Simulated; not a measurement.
# NiO (element-swapped structure): how the settings move a single-point run

How sensitive is a single-point run of NiO (element-swapped structure) to its settings? A reference run comes first, then four runs with altered input.

Computed with an electronic-structure code (reference: DFT PBE+U, plane waves, PAW, scalar-relativistic, collinear spin, unless a step's input says otherwise).

### Step 1. The structure to begin with

The structure is cubic, space group Fm-3m (No. 225). Conventional cell: a = 4.260 Å, b = 4.260 Å, c = 4.260 Å, α = 90.00°, β = 90.00°, γ = 90.00°. Ni (site symmetry m-3m) is surrounded by 6 O at 2.13 Å. O (site symmetry m-3m) is surrounded by 6 Ni at 2.13 Å.

Structure file:

```xyz
2
Lattice="0.0000 2.1301 2.1301 2.1301 0.0000 2.1301 2.1301 2.1301 0.0000" Properties=species:S:1:pos:R:3 pbc="T T T"
Ni    0.0000    0.0000    0.0000
O     2.1301    2.1301    2.1301
```

### Step 2. The reference run

input.yaml reads:

```yaml
crystal:
  lattice:
    - [0.0, 2.13006627, 2.13006627]
    - [2.13006627, 0.0, 2.13006627]
    - [2.13006627, 2.13006627, 0.0]
  atoms:
    - { symbol: Ni, position: [0.0, 0.0, 0.0], spin: 1.7 }
    - { symbol: O, position: [0.5, 0.5, 0.5], spin: 0.3 }
kpoints:
  mp_grid: { grid: [7, 7, 7], shift: [0, 0, 0] }
magnetization:
  spin_polarized: true
scf:
  occupations: { method: fermi_dirac }
hamiltonian:
  pseudopotentials: { kind: paw }
  xc: pbe
  hubbard:
    projectors: all-electron-ortho-atomic
    sites: [{ species: Ni, l: d, u_eff: 2.51 }]
basis:
  ecutwfc: 420
output:
  forces: true
  stress: true
  eigenvalues: true
  write_density: true
  write_potential: true
  elf: true
  volumetric_format: npy
```

The run is started by

```console
dft run input.yaml --threads 1 --pin off --max-ram 2560MiB --backend cpu --events-out ev --progress --plain --runs-dir out
```

The log of the run, shortened:

```text
Warning: RAYON_NUM_THREADS=1 ignored (pool sized by the plan → 1); use --threads N
Ni: projections on atomic orbitals take those of the free atom [Ne] 3s2 3p6 3d8 4s2, of charge +0.00 (hamiltonian.pseudopotentials.projection_atoms); the dataset's partial waves leave at most 1.6e-6 of an orbital's norm unspanned inside its sphere
O: projections on atomic orbitals take those of the free atom [He] 2s2 2p4, of charge +0.00 (hamiltonian.pseudopotentials.projection_atoms); the dataset's partial waves leave at most 1.9e-8 of an orbital's norm unspanned inside its sphere
[...]
Pseudopotentials: kind: paw
Pseudopotential: Ni, paw, valence charge 18, recommended cutoff 420 eV (normal), Ni.paw
Pseudopotential: O, paw, valence charge 6, recommended cutoff 420 eV (normal), O.paw
Functional definition: PBE
[...]
Crystal: 2 atoms, lattice volume = 19.329 Å³
Basis set: ecut = 420 eV, 339 PW (Γ), exchange–correlation on 48×48×48 points (8 copies of the dense FFT grid, shifted against one another)
Bands: 17, of which v1, the nominal top of the filled ones, is band 12 counted from 1 (11 counted from 0)
Symmetry: 48 space group operations
Space group: Fm-3m (ITA 225), of the structure as read, at distance tolerance 2.7e-5 Å
Magnetic group: BNS 225.116 (UNI 1618), of the structure as read, at distance tolerance 2.7e-5 Å
k-points: 20 of 343
[...]
Starting moments: Σ|m| = 2 μB on 2 of 2 sites
[...]
spin-set hold released at iteration 17 (site moments' squared step at or under half its running peak, from the soft ceiling on): the magnetisation degrees of freedom join the quasi-Newton model from the next iteration; the mixer history was flushed
[...]
SCF iter  22: F=-6405.225425 eV  HF=-6405.225425 eV  |F-HF|=1.17e-8  |Δ(HF+E_count)|=   3.54e-8  Δρ=1.14e-5 (↑1.14e-5 ↓3.30e-6)  dr2=1.33e-8  dr2_m=7.62e-9  M=1.998 μB ∫|m|=2.009 μB  ethr=1.62e-10  ⟨swp⟩=4.5  Hψ=3561  notcnv=0
[...]
SCF converged after 22 iterations
Magnetization: 1.9983 μB (12.9992 up, 11.0008 down)
Absolute magnetization: 2.0082 μB (∫|ρ↑−ρ↓|, with the PAW one-centre terms)
Spin contamination: 0.0019 ħ² per cell (⟨S²⟩ above its minimum at these occupations)
Per-site moments (μB) at R_I (Å): [(1.65313167801875, 0.8786523363750001), (0.2818446944770967, 0.8786523363750001)]
Free energy (F): -6405.225425 eV
[...]
E sigma→0 (E₀):  -6405.224937 eV
Entropy (-TS):   -0.000977 eV (-0.488 meV/atom)
Fermi energy:    13.239555 eV
[...]
--- Forces (eV/Å), atoms counted from 1 ---
  atom   1  Ni    -0.00000000     0.00000000     0.00000000
  atom   2  O      0.00000000    -0.00000000     0.00000000
[...]
--- Stress (GPa, compression-positive) ---
       -1.844261       0.000000      -0.000000
        0.000000      -1.844261       0.000000
       -0.000000       0.000000      -1.844261
  P = ⅓ Tr σ = -1.8443 GPa (-18.443 kbar)
--- Band table (eV; the first three rows and the last of 40) ---
  k-point 0 ↑: bands = ["-91.6289", "-51.9939", "-51.9939", "-51.9939", "-6.3936", "8.4042", "8.4042", "9.1063", "9.1063", "9.1063", "10.7230", "10.7230", "10.7230", "14.4258", "30.7893", "31.5463", "31.5463"]
[...]
Occupation matrices written to <dir>
```

It took 5.4 s on 1 thread of an x86-64 CPU, shared host; peak memory 0.35 GiB.

### Step 3. Changing settings: occupations.method tetrahedron_uncorrected

Changes to input.yaml since step 2:

```diff
@@ -13,3 +13,3 @@
 scf:
-  occupations: { method: fermi_dirac }
+  occupations: { method: tetrahedron_uncorrected }
 hamiltonian:
```

The run is started by

```console
dft run input.yaml --threads 1 --pin off --max-ram 2560MiB --backend cpu --events-out ev --progress --plain --runs-dir out
```

The log of the run, shortened:

```text
Warning: RAYON_NUM_THREADS=1 ignored (pool sized by the plan → 1); use --threads N
Ni: projections on atomic orbitals take those of the free atom [Ne] 3s2 3p6 3d8 4s2, of charge +0.00 (hamiltonian.pseudopotentials.projection_atoms); the dataset's partial waves leave at most 1.6e-6 of an orbital's norm unspanned inside its sphere
O: projections on atomic orbitals take those of the free atom [He] 2s2 2p4, of charge +0.00 (hamiltonian.pseudopotentials.projection_atoms); the dataset's partial waves leave at most 1.9e-8 of an orbital's norm unspanned inside its sphere
[...]
[... 4 set-up lines as earlier in the session ...]
[...]
Crystal: 2 atoms, lattice volume = 19.329 Å³
[...]
Absolute magnetization: 2.0099 μB (∫|ρ↑−ρ↓|, with the PAW one-centre terms)
Spin contamination: 0.0017 ħ² per cell (⟨S²⟩ above its minimum at these occupations)
Per-site moments (μB) at R_I (Å): [(1.654130976273654, 0.8786523363750001), (0.28247041901553555, 0.8786523363750001)]
Free energy (F): -6405.225255 eV
[...]
E sigma→0 (E₀):  -6405.225255 eV
Fermi energy:    12.756484 eV
[...]
--- Forces (eV/Å), atoms counted from 1 ---
  atom   1  Ni    -0.00000000     0.00000000     0.00000000
  atom   2  O      0.00000000    -0.00000000     0.00000000
[...]
--- Stress (GPa, compression-positive) ---
       -1.829016       0.000000       0.000000
       -0.000000      -1.829016       0.000000
       -0.000000       0.000000      -1.829016
  P = ⅓ Tr σ = -1.8290 GPa (-18.290 kbar)
--- Band table (eV; the first three rows and the last of 40) ---
  k-point 0 ↑: bands = ["-91.6315", "-51.9965", "-51.9965", "-51.9965", "-6.3930", "8.4013", "8.4013", "9.1044", "9.1044", "9.1044", "10.7237", "10.7237", "10.7237", "14.4258", "30.7893", "31.5460", "31.5460"]
[...]
Occupation matrices written to <dir>
```

Run time: 3.9 s. Hardware: 1 thread of an x86-64 CPU, shared host; peak memory 0.35 GiB.

Changing the smearing hardly moves the energy: -0.2 meV/atom. Cost: 17 SCF cycles against 22.

### Step 4. Changing settings: mp_grid.shift [0.5, 0.5, 0.5], occupations.method cold, occupations.width 0.15

Changes to input.yaml since step 2:

```diff
@@ -9,3 +9,3 @@
 kpoints:
-  mp_grid: { grid: [7, 7, 7], shift: [0, 0, 0] }
+  mp_grid: { grid: [7, 7, 7], shift: [0.5, 0.5, 0.5] }
 magnetization:
@@ -13,3 +13,3 @@
 scf:
-  occupations: { method: fermi_dirac }
+  occupations: { method: cold, width: 0.15 }
 hamiltonian:
@@ -26,5 +26 @@
   eigenvalues: true
-  write_density: true
-  write_potential: true
-  elf: true
-  volumetric_format: npy
```

The run is started by

```console
dft run input.yaml --threads 1 --pin off --max-ram 2560MiB --backend cpu --events-out ev --progress --plain --runs-dir out
```

The log of the run, shortened:

```text
Warning: crystal.symmetry: narrowed to the stabiliser of the k-point mesh — unitary ops 48 → 12; excluded 36 operations that carry a point of the 7×7×7 mesh (shift [0.5, 0.5, 0.5]) off the mesh (the run samples exactly the mesh kpoints.mp_grid names, as under crystal.symmetry.detect: [...]
Warning: RAYON_NUM_THREADS=1 ignored (pool sized by the plan → 1); use --threads N
Ni: projections on atomic orbitals take those of the free atom [Ne] 3s2 3p6 3d8 4s2, of charge +0.00 (hamiltonian.pseudopotentials.projection_atoms); the dataset's partial waves leave at most 1.6e-6 of an orbital's norm unspanned inside its sphere
O: projections on atomic orbitals take those of the free atom [He] 2s2 2p4, of charge +0.00 (hamiltonian.pseudopotentials.projection_atoms); the dataset's partial waves leave at most 1.9e-8 of an orbital's norm unspanned inside its sphere
[...]
[... 2 set-up lines as earlier in the session ...]
[...]
E sigma→0 (E₀):  -6405.225620 eV
Entropy (-TS):   0.000000 eV (0.000 meV/atom)
Fermi energy:    13.365291 eV
Smearing:        width narrowed from 0.1500 eV (input) to 0.1320 eV after iteration 25, whose occupations did not sum to the number of electrons (Fermi level in a gap)
Step filling:    the computed levels leave a gap of 0.8909 eV = 6.7 smearing widths at the electron count; against every level under it full and every level over it empty, smearing changes F+E_penalty+E_count by +8.51e-8 meV and its σ→0 estimate by -3.34e-6 meV
[...]
--- Forces (eV/Å), atoms counted from 1 ---
  atom   1  Ni    -0.00000000    -0.00000000    -0.00000000
  atom   2  O      0.00000000     0.00000000     0.00000000
[...]
--- Stress (GPa, compression-positive) ---
       -1.827875      -0.002774      -0.002774
       -0.002774      -1.827875      -0.002774
       -0.002774      -0.002774      -1.827875
  P = ⅓ Tr σ = -1.8279 GPa (-18.279 kbar)
--- Band table (eV; the first three rows and the last of 88) ---
  k-point 0 ↑: bands = ["-91.6301", "-51.9963", "-51.9953", "-51.9953", "-6.3404", "8.2728", "8.2728", "8.9734", "9.1108", "9.1108", "10.4763", "10.8921", "10.8921", "14.8282", "29.3197", "31.3424", "31.3424"]
[...]
Occupation matrices written to <dir>
```

Wall time 9.1 s (1 thread of an x86-64 CPU, shared host); peak memory 0.38 GiB.

Changing the k-point mesh and smearing hardly moves the energy: -0.3 meV/atom.

### Step 5. Changing settings: symmetry.detect false, pseudopotentials.kind nc, ecutwfc 33.1 Ry

Changes to input.yaml since step 2:

```diff
@@ -8,2 +8,3 @@
     - { symbol: O, position: [0.5, 0.5, 0.5], spin: 0.3 }
+  symmetry: { detect: false }
 kpoints:
@@ -15,3 +16,3 @@
 hamiltonian:
-  pseudopotentials: { kind: paw }
+  pseudopotentials: { kind: nc }
   xc: pbe
@@ -21,3 +22,3 @@
 basis:
-  ecutwfc: 420
+  ecutwfc: "33.1 Ry"
 output:
@@ -26,5 +27 @@
   eigenvalues: true
-  write_density: true
-  write_potential: true
-  elf: true
-  volumetric_format: npy
```

The run is started by

```console
dft run input.yaml --threads 1 --pin off --max-ram 2560MiB --backend cpu --events-out ev --progress --plain --runs-dir out
```

The log of the run, shortened:

```text
Warning: basis.ecutwfc = 450.3484423711014 eV is below the records' recommended 1400 eV, and the density's cutoff is lower with it unless basis.ecutrho_ratio is high enough to keep the records' density cutoff: compare with a run at a higher cutoff
Warning: RAYON_NUM_THREADS=1 ignored (pool sized by the plan → 1); use --threads N
[...]
Pseudopotentials: kind: nc
Pseudopotential: Ni, nc, valence charge 18, recommended cutoff 1400 eV (normal), Ni.nc.paw
Pseudopotential: O, nc, valence charge 6, recommended cutoff 1240 eV (normal), O.nc.paw
[... 1 set-up line as earlier in the session ...]
[...]
Crystal: 2 atoms, lattice volume = 19.329 Å³
Basis set: ecut = 450.3484423711014 eV, 411 PW (Γ), exchange–correlation on 48×48×48 points (8 copies of the dense FFT grid, shifted against one another)
Bands: 17, of which v1, the nominal top of the filled ones, is band 12 counted from 1 (11 counted from 0)
Symmetry: 1 space group operations
k-points: 172 of 343 (time reversal used)
[...]
Starting moments: Σ|m| = 2 μB on 2 of 2 sites
[...]
SCF converged after 18 iterations
Magnetization: 1.8471 μB (12.9235 up, 11.0765 down)
Absolute magnetization: 1.8500 μB (∫|ρ↑−ρ↓|)
Spin contamination: 0.0232 ħ² per cell (⟨S²⟩ above its minimum at these occupations)
Per-site moments (μB) at R_I (Å): [(1.5392983978686654, 0.8786523363750001), (0.13898150358724276, 0.8786523363750001)]
Free energy (F): -4882.707458 eV
[...]
E sigma→0 (E₀):  -4882.698545 eV
Entropy (-TS):   -0.017826 eV (-8.913 meV/atom)
Fermi energy:    16.133362 eV
[...]
--- Forces (eV/Å), atoms counted from 1 ---
  atom   1  Ni    -0.00000087    -0.00000025    -0.00000267
  atom   2  O      0.00000018    -0.00000001    -0.00000012
[...]
--- Stress (GPa, compression-positive) ---
      -59.560596       0.000000       0.000001
        0.000000     -59.560595      -0.000000
        0.000001      -0.000000     -59.560594
  P = ⅓ Tr σ = -59.5606 GPa (-595.606 kbar)
--- Band table (eV; the first three rows and the last of 344) ---
  k-point 0 ↑: bands = ["-124.0303", "-71.2435", "-71.2435", "-71.2435", "-7.2349", "11.6045", "11.6045", "12.5171", "12.5171", "12.5171", "12.6138", "12.8067", "12.8067", "12.8067", "32.4010", "33.5746", "33.5746"]
[...]
Occupation matrices written to <dir>
```

Wall time 26 s (1 thread of an x86-64 CPU, shared host); peak memory 0.4 GiB.

After a change of potentials the difference of the totals has no physical meaning; the pressure goes from -1.8 to -59.6 GPa and the absolute moment goes from 2.01 to 1.85 μB. The cutoff changed too. The cutoff is under what these potentials recommend, as the log warns, so basis error is mixed in.

### Step 6. The same system, input altered

Changes to input.yaml since step 2:

```diff
@@ -13,3 +13,5 @@
 scf:
-  occupations: { method: fermi_dirac }
+  occupations: { method: fermi_dirac, width: 0.3 }
+  n_extra_bands: 0
+  max_iter: 80
 hamiltonian:
@@ -26,5 +28 @@
   eigenvalues: true
-  write_density: true
-  write_potential: true
-  elf: true
-  volumetric_format: npy
```

The run is started by

```console
dft run input.yaml --threads 1 --pin off --max-ram 2560MiB --backend cpu --events-out ev --progress --plain --runs-dir out
```

The log of the run:

```text
Error: inconsistent input (scf.n_extra_bands): n_bands = 12 cannot host the net starting moment |Σ_I m_I| = 2.0000 μB: with N_el = 24 the majority spin channel must hold (N_el + |M|)/2 = 13.0000 electrons at no more than one per band — at least 13 bands (12 bands cap the reachable moment at 2·n_bands − N_el = 0.0000 μB); raise scf.n_extra_bands until at least 13 bands are solved (omitted, it auto-derives to 18)
```

It took 0.26 s on 1 thread, shared host; peak memory 0.1 GiB.

### Step 7. What went wrong

The run ended at the input check. Its message: «inconsistent input (scf.n_extra_bands): n_bands = 12 cannot host the net starting moment |Σ_I m_I| = 2.0000 μB: with N_el = 24 the majority spin channel must hold (N_el + |M|)/2 = 13.0000 electrons at no more than one per band ...»

In the input, scf.n_extra_bands is 0. Too few bands are solved: occupations with a smearing or a moment need empty bands above the filled ones.

The cure: delete scf.n_extra_bands (the default then holds).

### Step 8. All runs together

| run | ending | energy change | pressure (GPa) | abs. moment (μB) | force (eV/Å) | cycles | time |
| --- | --- | --- | --- | --- | --- | --- | --- |
| reference | converged | 0 | -1.8 | 2.01 | 0.00 | 22 | 5.4 s |
| 1: occupations.method tetrahedron_uncorrected | converged | -0.2 meV/atom (σ→0) | -1.8 | 2.01 | 0.00 | 17 | 3.9 s |
| 2: mp_grid.shift [0.5, 0.5, 0.5], occupations.method cold, occupations.width 0.15 | converged | -0.3 meV/atom (σ→0) | -1.8 | 2.01 | 0.00 | 27 | 9.1 s |
| 3: symmetry.detect false, pseudopotentials.kind nc, ecutwfc 33.1 Ry | converged | not comparable | -59.6 | 1.85 | 0.00 | 18 | 26 s |
| 4: occupations.width 0.3, n_extra_bands 0 | refused | - | - | - | - | - | 0.26 s |

Times don't compare one to one where runs were asked for different outputs or read a saved state (see the inputs); cycles may leave out searches for a lower state.

Residual by cycle in the longest SCF loop of each run; runs are numbered as in the table. The quantity is the density residual dr2, in eV.

```csv
cycle,reference,run 1,run 2,run 3
1,35.2,34.7,34.7,163
3,0.155,0.177,0.158,3.55
6,0.203,0.0843,0.162,0.0126
8,0.0829,6.5e-4,0.00295,0.0178
10,2.8e-4,0.00282,0.00172,7.2e-5
13,0.00244,2.0e-5,2.2e-5,0.00128
15,1.7e-4,2.7e-9,9.7e-6,9.2e-6
18,2.8e-6,-,3.5e-5,4.9e-11
20,2.2e-5,-,5.6e-4,-
22,1.3e-8,-,2.7e-7,-
25,-,-,4.1e-9,-
27,-,-,1.0e-9,-
```

Of the converged runs whose energies compare with the reference's, «mp_grid.shift [0.5, 0.5, 0.5], occupations.method cold, occupations.width 0.15» moves the energy most (-0.3 meV/atom) and «occupations.method tetrahedron_uncorrected» least (-0.2 meV/atom). Run 3 ran under the cutoff that the potentials recommend, as the log warns, so basis error is mixed into its values. 1 of the 4 altered inputs did not end normally.

The reference is no final answer either: its magnetic state comes from one start and may not be the lowest; the structure is made up and not relaxed.
